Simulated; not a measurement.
This ScNb2O3 structure is the end of a relaxation. The cell was found from a structure generator's guess, not taken from experiment.

Computed with an electronic-structure code, DFT PBE, scalar-relativistic, plane waves, PAW. Cutoff 420 eV, Γ-centred mesh, Gaussian smearing, no spin polarisation.

```xyz
12
Lattice="4.9876 0.0000 0.0000 -2.4938 4.3194 0.0000 0.0000 0.0000 6.6046" Properties=species:S:1:pos:R:3 pbc="T T T"
Sc    0.0000    0.0000    1.6512
Sc    0.0000    0.0000    4.9535
Nb    0.0000    2.8796    3.3023
Nb    0.0000    2.8796    0.0000
Nb    2.4938    1.4398    0.0000
Nb    2.4938    1.4398    3.3023
O    -1.0195    1.7659    1.6512
O    -1.4742    2.5535    4.9535
O     2.0391    0.0000    1.6512
O     2.9485    0.0000    4.9535
O     1.4742    2.5535    1.6512
O     1.0195    1.7659    4.9535
```

Energies over the elements count from the elements' standard structures at the same level (O₂ as a molecule), with no fitted energy shifts.

(1) What space group does it have?

(2) What is its formation energy per atom?

(3) Is it a metal?

## Answers

(1) P6_3/mcm (No. 193). Conventional cell: a = 4.988 Å, c = 6.605 Å. Sc is surrounded by 3 O at 2.04 Å, 3 O at 2.95 Å, 2 Sc at 3.30 Å and 12 Nb at 3.32 Å; Nb is surrounded by 6 O at 2.24 Å, 3 Nb at 2.88 Å, 2 Nb at 3.30 Å and 6 Sc at 3.32 Å; O is surrounded by 1 Sc at 2.04 Å and 4 Nb at 2.24 Å.

(2) −2.07 eV/atom. A negative formation energy is needed for stability but isn't enough: competing phases decide.

(3) Yes, bands cross the Fermi level on the 10×10×6 mesh.

The last run used a 10×10×6 mesh (in the run's order of axes) for its 12-atom cell and Gaussian smearing of 0.10 eV. This cell was reached by moving the atoms of another relaxed cell at random and relaxing again, last within the group found; it had no such test of its own.

Wall times with 12 atoms in the input, where recorded: PBE single point (2 runs), 8.8 to 25 s each; PBE cell relaxation (2 runs), 70 s to 3.1 min each. They ran on one thread of AMD EPYC 9R45 (Zen 5). Launch command: `dft run input.yaml --threads 1 --pin off --max-ram 2560MiB --backend cpu --events-out ev --progress --plain --runs-dir out`. Each time covers all that its run computed. The hosts were shared, so the times are rough. The program was a development build.
